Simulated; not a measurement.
**ThGe2Pd2 (element-swapped structure): how the settings move a single-point run**

How sensitive is a single-point run of ThGe2Pd2 (element-swapped structure) to its settings? A reference run comes first, then four runs with altered input.

Method: reference: DFT PBE, plane waves, PAW, scalar-relativistic, no spin polarisation.

## Step 1: The system as given

Symmetry: I4/mmm, No. 139, tetragonal system. Conventional cell: a = 4.247 Å, b = 4.247 Å, c = 10.061 Å, α = 90.00°, β = 90.00°, γ = 90.00°. Around Pd (site symmetry -4m2) lie 4 Ge at 2.47 Å. Ge (site symmetry 4mm) has 4 Pd at 2.47 Å and 1 Ge at 2.52 Å as nearest neighbours. Th (site symmetry 4/mmm) has 8 Ge at 3.26 Å and 8 Pd at 3.29 Å as nearest neighbours.

Structure file:

```cif
data_structure
_symmetry_space_group_name_H-M 'I4/mmm'
_symmetry_Int_Tables_number 139
_cell_length_a 4.2465
_cell_length_b 4.2465
_cell_length_c 10.0610
_cell_angle_alpha 90.000
_cell_angle_beta 90.000
_cell_angle_gamma 90.000
_cell_volume 181.43
loop_
_atom_site_label
_atom_site_type_symbol
_atom_site_symmetry_multiplicity
_atom_site_Wyckoff_symbol
_atom_site_fract_x
_atom_site_fract_y
_atom_site_fract_z
_atom_site_occupancy
Pd1 Pd 4 d 0.50000 0.00000 0.75000 1
Ge1 Ge 4 e 0.50000 0.50000 0.87500 1
Th1 Th 2 a 0.00000 0.00000 0.00000 1
```

## Step 2: Reference

File input.yaml:

```yaml
crystal:
  lattice:
    - [0.0, 4.246525, 0.0]
    - [4.246525, 0.0, 0.0]
    - [2.123262, 2.123262, -5.030514]
  atoms:
    - { symbol: Pd, position: [0.75, 0.25, 0.5] }
    - { symbol: Pd, position: [0.25, 0.75, 0.5] }
    - { symbol: Ge, position: [0.375, 0.375, 0.25] }
    - { symbol: Ge, position: [0.625, 0.625, 0.75] }
    - { symbol: Th, position: [0.0, 0.0, 0.0] }
  symmetry: { tolerance: 0.0003 }
kpoints:
  mp_grid: { grid: [5, 5, 5], shift: [0, 0, 0] }
magnetization:
  spin_polarized: false
scf:
  occupations: { method: fermi_dirac, width: 0.129 }
hamiltonian:
  pseudopotentials: { kind: paw }
  xc: pbe
basis:
  ecutwfc: 420
output:
  forces: true
  stress: true
  eigenvalues: true
  write_density: true
  write_potential: true
  elf: true
  volumetric_format: npy
```

Launch:

```console
$ dft run input.yaml --threads 1 --pin off --max-ram 2560MiB --backend cpu --events-out ev --progress --plain --runs-dir out
```

The program printed, shortened:

```text
Warning: RAYON_NUM_THREADS=1 ignored (pool sized by the plan → 1); use --threads N
band count auto-derived: 47 (N_el = 76.0; filled up to band 38; 46 by the electrons, moments and atoms)
[...]
Pseudopotentials: kind: paw
Pseudopotential: Pd, paw, valence charge 18, recommended cutoff 420 eV (normal), Pd.paw
Pseudopotential: Ge, paw, valence charge 14, recommended cutoff 420 eV (normal), Ge.paw
Pseudopotential: Th, paw, valence charge 12, recommended cutoff 420 eV (normal), Th.paw
Functional definition: PBE
[...]
Crystal: 5 atoms, lattice volume = 90.715 Å³
Basis set: ecut = 420 eV, 1737 PW (Γ), exchange–correlation on 60×60×80 points (8 copies of the dense FFT grid, shifted against one another)
Bands: 47, of which v1, the nominal top of the filled ones, is band 38 counted from 1 (37 counted from 0)
Symmetry: 16 space group operations
Space group: I4/mmm (ITA 139), of the structure as read, at distance tolerance 1.3e-3 Å
k-points: 18 of 125
[...]
SCF iter   1: F=—  HF=-35773.213437 eV  |F-HF|=—  |Δ(HF+E_count)|=         —  Δρ=2.45e-3  dr2=4.09e-3  ethr=1.77e-3  ⟨swp⟩=5.6  Hψ=2903  notcnv=0
[...]
SCF iter   7: F=-35773.214545 eV  HF=-35773.214545 eV  |F-HF|=3.19e-8  |Δ(HF+E_count)|=   2.66e-9  Δρ=4.98e-6  dr2=4.31e-8  ethr=1.32e-10  ⟨swp⟩=8.8  Hψ=5057  notcnv=0
[...]
SCF converged after 7 iterations
Free energy (F): -35773.214545 eV
[...]
E sigma→0 (E₀):  -35773.144518 eV
Entropy (-TS):   -0.140053 eV (-28.011 meV/atom)
Fermi energy:    17.166979 eV
[...]
--- Forces (eV/Å), atoms counted from 1 ---
  atom   1  Pd    -0.00000000    -0.00000000     0.00000000
  atom   2  Pd     0.00000000     0.00000000    -0.00000000
  atom   3  Ge     0.00000005     0.00000005     0.99498446
  atom   4  Ge    -0.00000005    -0.00000005    -0.99498446
  atom   5  Th    -0.00000000    -0.00000000     0.00000000
[...]
--- Stress (GPa, compression-positive) ---
       10.459139      -0.000000      -0.000000
       -0.000000      10.459139      -0.000000
       -0.000000      -0.000000       8.292569
  P = ⅓ Tr σ = 9.7369 GPa (97.369 kbar)
--- Band table (eV; the first three rows and the last of 18) ---
[...]
```

Wall time 12 s (1 thread of an Arm CPU, shared host); peak memory 0.4 GiB.

## Step 3: Variant: hubbard.sites [{species: Th, l: f, u_eff: 4.0}], hubbard.double_counting fll, ecutwfc 700 eV

Changes to input.yaml since step 2:

```diff
@@ -21,4 +21,5 @@
   xc: pbe
+  hubbard: { sites: [{ species: Th, l: f, u_eff: 4.0 }], double_counting: fll }
 basis:
-  ecutwfc: 420
+  ecutwfc: "700 eV"
 output:
@@ -27,5 +28 @@
   eigenvalues: true
-  write_density: true
-  write_potential: true
-  elf: true
-  volumetric_format: npy
```

Launch:

```console
$ dft run input.yaml --threads 1 --pin off --max-ram 2560MiB --backend cpu --events-out ev --progress --plain --runs-dir out
```

The program printed, shortened:

```text
Warning: RAYON_NUM_THREADS=1 ignored (pool sized by the plan → 1); use --threads N
Pd: projections on atomic orbitals take those of the free atom [Ar 3d10] 4s2 4p6 4d10, of charge +0.00 (hamiltonian.pseudopotentials.projection_atoms); the dataset's partial waves leave at most 1.0e-5 of an orbital's norm unspanned inside its sphere
Ge: projections on atomic orbitals take those of the free atom [Ar] 3d10 4s2 4p2, of charge +0.00 (hamiltonian.pseudopotentials.projection_atoms); the dataset's partial waves leave at most 1.2e-6 of an orbital's norm unspanned inside its sphere
Th: projections on atomic orbitals take those of the free atom [Xe 4f14 5d10] 5f0 6s2 6p6 6d2 7s2, of charge +0.00 (hamiltonian.pseudopotentials.projection_atoms); the dataset's partial waves leave at most 9.8e-5 of an orbital's norm unspanned inside its sphere
[...]
SCF iter  11: F=-35772.469375 eV  HF=-35772.469375 eV  |F-HF|=6.94e-9  |Δ(HF+E_count)|=   1.21e-6  Δρ=3.40e-6  dr2=1.53e-8  ethr=1.32e-10  ⟨swp⟩=9.1  Hψ=4020  notcnv=0
[...]
SCF converged after 11 iterations
Free energy (F): -35772.469375 eV
[...]
E sigma→0 (E₀):  -35772.406606 eV
Entropy (-TS):   -0.125537 eV (-25.107 meV/atom)
Fermi energy:    17.317352 eV
[...]
--- Forces (eV/Å), atoms counted from 1 ---
  atom   1  Pd    -0.00000000    -0.00000000     0.00000000
  atom   2  Pd     0.00000000     0.00000000    -0.00000000
  atom   3  Ge     0.00000004     0.00000004     0.83253612
  atom   4  Ge    -0.00000004    -0.00000004    -0.83253612
  atom   5  Th     0.00000000     0.00000000     0.00000000
[...]
--- Stress (GPa, compression-positive) ---
       11.611309      -0.000000      -0.000000
       -0.000000      11.611309      -0.000000
       -0.000000      -0.000000      10.179135
  P = ⅓ Tr σ = 11.1339 GPa (111.339 kbar)
--- Band table (eV; the first three rows and the last of 18) ---
[...]
Occupation matrices written to <dir>
```

It took 27 s on 1 thread of an Arm CPU, shared host; peak memory 0.63 GiB.

Changing the Hubbard U and cutoff moves the energy by +149.0 meV/atom, and the pressure goes from 9.7 to 11.1 GPa and the largest force goes from 0.99 to 0.83 eV/Å. The U term adds an energy of its own, so the shift says nothing about which run is better.

## Step 4: Changing settings: mp_grid.shift [0.5, 0.5, 0.5], hubbard.sites [{species: Th, l: f, u_eff: 4.0}], hubbard.double_counting fll

Changes to input.yaml since step 2:

```diff
@@ -13,3 +13,3 @@
 kpoints:
-  mp_grid: { grid: [5, 5, 5], shift: [0, 0, 0] }
+  mp_grid: { grid: [5, 5, 5], shift: [0.5, 0.5, 0.5] }
 magnetization:
@@ -21,2 +21,3 @@
   xc: pbe
+  hubbard: { sites: [{ species: Th, l: f, u_eff: 4.0 }], double_counting: fll }
 basis:
@@ -27,5 +28 @@
   eigenvalues: true
-  write_density: true
-  write_potential: true
-  elf: true
-  volumetric_format: npy
```

Launch:

```console
$ dft run input.yaml --threads 1 --pin off --max-ram 2560MiB --backend cpu --events-out ev --progress --plain --runs-dir out
```

The program printed, shortened:

```text
Warning: crystal.symmetry: narrowed to the stabiliser of the k-point mesh — unitary ops 16 → 8; excluded 8 operations that carry a point of the 5×5×5 mesh (shift [0.5, 0.5, 0.5]) off the mesh (the run samples exactly the mesh kpoints.mp_grid names, as under crystal.symmetry.detect: false, [...]
Warning: RAYON_NUM_THREADS=1 ignored (pool sized by the plan → 1); use --threads N
Pd: projections on atomic orbitals take those of the free atom [Ar 3d10] 4s2 4p6 4d10, of charge +0.00 (hamiltonian.pseudopotentials.projection_atoms); the dataset's partial waves leave at most 1.0e-5 of an orbital's norm unspanned inside its sphere
Ge: projections on atomic orbitals take those of the free atom [Ar] 3d10 4s2 4p2, of charge +0.00 (hamiltonian.pseudopotentials.projection_atoms); the dataset's partial waves leave at most 1.2e-6 of an orbital's norm unspanned inside its sphere
[...]
Symmetry: 8 space group operations
k-points: 27 of 125
[...]
SCF iter   1: F=—  HF=-35791.518848 eV  |F-HF|=—  |Δ(HF+E_count)|=         —  Δρ=3.43e-1  dr2=2.30e2  ethr=3.10e-3  ⟨swp⟩=5.3  Hψ=3932  notcnv=0
[...]
SCF iter  11: F=-35772.507795 eV  HF=-35772.507795 eV  |F-HF|=6.93e-9  |Δ(HF+E_count)|=   1.22e-8  Δρ=3.65e-6  dr2=1.71e-8  ethr=1.32e-10  ⟨swp⟩=8.9  Hψ=5818  notcnv=0
[...]
SCF converged after 11 iterations
Free energy (F): -35772.507795 eV
[...]
E sigma→0 (E₀):  -35772.458800 eV
Entropy (-TS):   -0.097989 eV (-19.598 meV/atom)
Fermi energy:    17.297857 eV
[...]
--- Forces (eV/Å), atoms counted from 1 ---
  atom   1  Pd    -0.00000000     0.00000000    -0.00000000
  atom   2  Pd     0.00000000    -0.00000000     0.00000000
  atom   3  Ge     0.00000004     0.00000004     0.82883524
  atom   4  Ge    -0.00000004    -0.00000004    -0.82883524
  atom   5  Th     0.00000000     0.00000000     0.00000000
[...]
--- Stress (GPa, compression-positive) ---
       11.531745       0.083010      -0.000000
        0.083010      11.531745      -0.000000
       -0.000000      -0.000000      10.182045
  P = ⅓ Tr σ = 11.0818 GPa (110.818 kbar)
--- Band table (eV; the first three rows and the last of 27) ---
[...]
Occupation matrices written to <dir>
```

Run time: 23 s. Hardware: 1 thread of an Arm CPU, shared host; peak memory 0.51 GiB.

Changing the k-point mesh and Hubbard U moves the energy by +141.4 meV/atom, and the pressure goes from 9.7 to 11.1 GPa and the largest force goes from 0.99 to 0.83 eV/Å. The U term adds an energy of its own, so the shift says nothing about which run is better.

## Step 5: Variant: scf.algorithm direct_min, ecutwfc 350 eV

Changes to input.yaml since step 2:

```diff
@@ -18,2 +18,3 @@
   occupations: { method: fermi_dirac, width: 0.129 }
+  algorithm: direct_min
 hamiltonian:
@@ -22,3 +23,3 @@
 basis:
-  ecutwfc: 420
+  ecutwfc: "350 eV"
 output:
@@ -27,5 +28 @@
   eigenvalues: true
-  write_density: true
-  write_potential: true
-  elf: true
-  volumetric_format: npy
```

Launch:

```console
$ dft run input.yaml --threads 1 --pin off --max-ram 2560MiB --backend cpu --events-out ev --progress --plain --runs-dir out
```

The program printed, shortened:

```text
Warning: basis.ecutwfc = 350 eV is below the records' recommended 420 eV, and the density's cutoff is lower with it unless basis.ecutrho_ratio is high enough to keep the records' density cutoff: compare with a run at a higher cutoff
Warning: RAYON_NUM_THREADS=1 ignored (pool sized by the plan → 1); use --threads N
band count auto-derived: 47 (N_el = 76.0; filled up to band 38; 46 by the electrons, moments and atoms)
[...]
[... 5 set-up lines as earlier in the session ...]
[...]
Crystal: 5 atoms, lattice volume = 90.715 Å³
Basis set: ecut = 350 eV, 1347 PW (Γ), exchange–correlation on 54×54×72 points (8 copies of the dense FFT grid, shifted against one another)
[...]
SCF iter   5: F=-35773.168625 eV  HF=-35773.168625 eV  |F-HF|=4.93e-9  |Δ(HF+E_count)|=   3.69e-7  Δρ=2.55e-6  dr2=5.72e-9  ethr=1.05e-9  ⟨swp⟩=3.0  Hψ=1863  notcnv=0
[...]
SCF converged after 5 iterations
Stability not checked: this state was not tested for a lower state beside it, because a direct minimisation reached the state, and no test of it is asked (direct_minimisation; see scf.lower_state_search)
Free energy (F): -35773.168625 eV
[...]
E sigma→0 (E₀):  -35773.098627 eV
Entropy (-TS):   -0.139997 eV (-27.999 meV/atom)
Fermi energy:    17.166443 eV
[...]
--- Forces (eV/Å), atoms counted from 1 ---
  atom   1  Pd    -0.00000000    -0.00000000     0.00000000
  atom   2  Pd     0.00000000     0.00000000    -0.00000000
  atom   3  Ge     0.00000005     0.00000005     1.00030599
  atom   4  Ge    -0.00000005    -0.00000005    -1.00030599
  atom   5  Th    -0.00000000     0.00000000     0.00000000
[...]
--- Stress (GPa, compression-positive) ---
       10.522623      -0.000000      -0.000000
       -0.000000      10.522623      -0.000000
       -0.000000      -0.000000       8.336424
  P = ⅓ Tr σ = 9.7939 GPa (97.939 kbar)
--- Band table (eV; the first three rows and the last of 18) ---
[...]
```

Run time: 23 s. Hardware: 1 thread of an Arm CPU, shared host; peak memory 0.49 GiB.

Changing the solver and cutoff moves the energy by +9.2 meV/atom. The lower cutoff gives the higher energy: the smaller basis describes the state less well. The log warns that the cutoff is under what these potentials recommend, so the shift is basis error. The variant is not converged in its settings.

## Step 6: A run with other settings

Changes to input.yaml since step 2:

```diff
@@ -18,2 +18,3 @@
   occupations: { method: fermi_dirac, width: 0.129 }
+  max_iter: 50
 hamiltonian:
@@ -22,3 +23,3 @@
 basis:
-  ecutwfc: 420
+  ecutwfc: "40 Ry/bohr"
 output:
@@ -27,5 +28 @@
   eigenvalues: true
-  write_density: true
-  write_potential: true
-  elf: true
-  volumetric_format: npy
```

Launch:

```console
$ dft run input.yaml --threads 1 --pin off --max-ram 2560MiB --backend cpu --events-out ev --progress --plain --runs-dir out
```

The program printed:

```text
Error: YAML parse error: error: line 24 column 12: unknown unit factor `Ry/bohr`
  --> <input>:24:12
   |
22 |   xc: pbe
23 | basis:
24 |   ecutwfc: "40 Ry/bohr"
   |            ^ unknown unit factor `Ry/bohr`
25 | output:
26 |   forces: true
   |
```

Wall time 0.01 s (1 thread, shared host); peak memory 0.08 GiB.

## Step 7: Reading the log

Nothing was computed: the input was turned down at the start. It says: «line 24 column 12: unknown unit factor `Ry/bohr`»

Look at the input: basis.ecutwfc is 40 Ry/bohr. A slip in the unit of the value.

The cure: set basis.ecutwfc to 420.

## Step 8: Comparison

```tsv
run	ending	energy change	pressure (GPa)	gap (eV)	force (eV/Å)	cycles	time
reference	converged	0	9.7	0.00	0.99	7	12 s
1: hubbard.sites [{species: Th, l: f, u_eff: 4.0}], hubbard.double_counting fll, ecutwfc 700 eV	converged	+149.0 meV/atom (U changed: no physical gain or loss)	11.1	0.00	0.83	11	27 s
2: mp_grid.shift [0.5, 0.5, 0.5], hubbard.sites [{species: Th, l: f, u_eff: 4.0}], hubbard.double_counting fll	converged	+141.4 meV/atom (U changed: no physical gain or loss)	11.1	0.00	0.83	11	23 s
3: scf.algorithm direct_min, ecutwfc 350 eV	converged	+9.2 meV/atom	9.8	0.00	1.00	5	23 s
4: ecutwfc 40 Ry/bohr	refused	-	-	-	-	-	0.01 s
```

Times don't compare one to one where runs were asked for different outputs or read a saved state (see the inputs); cycles may leave out searches for a lower state.

Residual by cycle in the longest SCF loop of each run; runs are numbered as in the table. The quantity is the density residual dr2, in eV.

```tsv
cycle	reference	run 1	run 2	run 3
1	0.00409	229	230	0.00376
2	6.3e-4	20.2	20.1	0.00255
3	2.1e-4	2.51	2.57	5.4e-5
4	7.6e-6	0.214	0.213	8.0e-7
5	6.6e-7	0.0538	0.0509	5.7e-9
6	1.5e-7	0.0169	0.016	-
7	4.3e-8	0.0057	0.00578	-
8	-	6.9e-4	7.7e-4	-
9	-	9.1e-5	1.0e-4	-
10	-	3.1e-7	2.7e-7	-
11	-	1.5e-8	1.7e-8	-
```

What this shows: «scf.algorithm direct_min, ecutwfc 350 eV» moves the energy by +9.2 meV/atom. Run 3 ran under the cutoff that the potentials recommend, as the log warns, so basis error is mixed into its values. A changed U is a change of model: its shifts are not errors of convergence. 1 of the 4 altered inputs did not end normally.

Caveats on the reference run: its mesh is coarse for a cell with so small a gap or none; the structure is made up and not relaxed.
